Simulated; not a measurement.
Be started at a second open point in chalcopyrite ZnSiP2, 65 atoms, charge +2

All numbers come from an electronic-structure code (PAW, plane waves, no spin–orbit coupling) at the single k point (¼, ¼, ¼) without its symmetry partners. The atoms were relaxed with PBEsol in a fixed cell; other functionals are single points on those atoms unless said otherwise. The valence top and gap of the host come from the perfect supercell at Γ, which can miss a band edge that doesn't fold there, PBEsol gap 1.13 eV, HSE06 gap 1.97 eV. The charge correction uses an assumed dielectric constant of 11.

Cell: a = 10.705 Å, b = 10.705 Å, c = 10.445 Å, α = 90.00°, β = 90.00°, γ = 90.00°.

Nearest atoms after relaxation, from the placed atom (for vacancies from the middle of the vacant sites): Zn at 2.21 Å, P at 2.26 Å, Zn at 2.33 Å, P at 2.44 Å, P at 2.51 Å, Si at 2.67 Å, P at 2.70 Å, Si at 2.72 Å.

Chemical potentials μ are those of reference phases of the elements at zero temperature by the same functional (the usual solids, diamond for C, grey Sn, and the molecules H2, N2, O2, F2, Cl2, Br2 and S8).

| functional | E(defect) − E(host) − Σ nμ + q·E_VBM (eV) | monopole (eV) | alignment (eV) | formation energy at E_F = VBM (eV) | moment (μB) | wall time, shared host |
| --- | --- | --- | --- | --- | --- | --- |
| PBEsol | 0.67 | 0.70 | 0.02 | 1.39 | 0 (no spin) | 11 s on NVIDIA GB300 (relaxation) |

Problem. Estimate the formation energy and moment that HSE06 gives on these atoms.

Solution. 0.85 eV at E_F = VBM (0.10 eV before the monopole term 0.70 eV and the alignment 0.05 eV), moment 0 (no spin).

HSE06 one-electron levels near the gap (the ten most localised at most), from the host's valence top, not corrected for the charge's images:

| level (eV) | spin | filling | atoms sharing it | element of the atom with most weight |
| --- | --- | --- | --- | --- |
| -0.21 | both | 2.00 | 48.6 | spread |
| 1.78 | both | 0.00 | 16.9 | Be |

All elements are taken at their own reference at once; growth conditions shift these energies, within the limits that competing phases set.

One k point and a cell of this size can leave errors of several tenths of an eV in such numbers.
